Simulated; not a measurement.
# AsO2: pressure against volume per atom

Equation of state of a cubic crystal from periodic Kohn-Sham density functional theory without spin; pressure corrected for the finite basis. The results are calculated, by a development build.

Cell of the first row (space group Fm-3m, No. 225):
```
AsO2
1.0
      0.0000     2.4381     2.4381
      2.4381     0.0000     2.4381
      2.4381     2.4381     0.0000
As O
1 2
Direct
  0.00000 0.00000 0.00000
  0.25000 0.25000 0.25000
  0.75000 0.75000 0.75000
```

Settings of every row: formula AsO2; structure type fluorite; functional r2SCAN; spin treatment none; k mesh 12x12x12; occupation method fermi-dirac; occupation width 0.1 eV; wave cutoff 1050 eV; datasets hand-made PAW; density cutoff ratio 5; xc grid level 2.

Limits: a cubic model structure, not a phase known at ambient conditions; the SCF threshold is loose for a stress in some rows.

```csv
row,volume per atom (Å³),pressure (GPa),energy above lowest point (meV/atom)
1,9.662,9.601,11.94
2,9.977,?,?
3,10.292,-3.087,0.5
4,10.607,-8.017,11.56
5,10.922,-12.183,31.53
```

Question: what pressure should row 2 give?

Worked fit of pressure. Take u = (V_r/V)^(2/3) − 1 with V_r = 10.45 Å³ an atom, which is twice the finite (Eulerian) strain; such expansions in the strain, on which the Birch-Murnaghan equation of state is built, carry the rest volume and the bulk modulus. The shown rows have u = 0.05366, 0.01021, -0.00989, -0.02902. Least squares give pressure = −5.6655 + 245.56 × u + 725.52 × u² GPa; a straight line predicts inner rows, each left out in turn, worse (root mean square 0.75 against 0.012 GPa). The rows lie off it by 0.001, -0.004, 0.006, -0.002 (root mean square 0.0038 GPa). The pressure vanishes at u = 0.0217, or V = 10.12 Å³ an atom, and there the bulk modulus at fixed shape and fractions is B = −V dP/dV = (2/3)(1 + u) dP/du = 189 GPa. The withheld row has u = 0.03136, so the fit gives −5.6655 + 245.56 × (0.03136) + 725.52 × (0.03136)² = 2.749 GPa.

The calculation gave 2.734 GPa. The fit lies 0.015 GPa (0.069 % of the column's range) above it; its largest miss of a shown row is 0.006 GPa.

The other values of row 2: energy above lowest point 0 meV/atom.
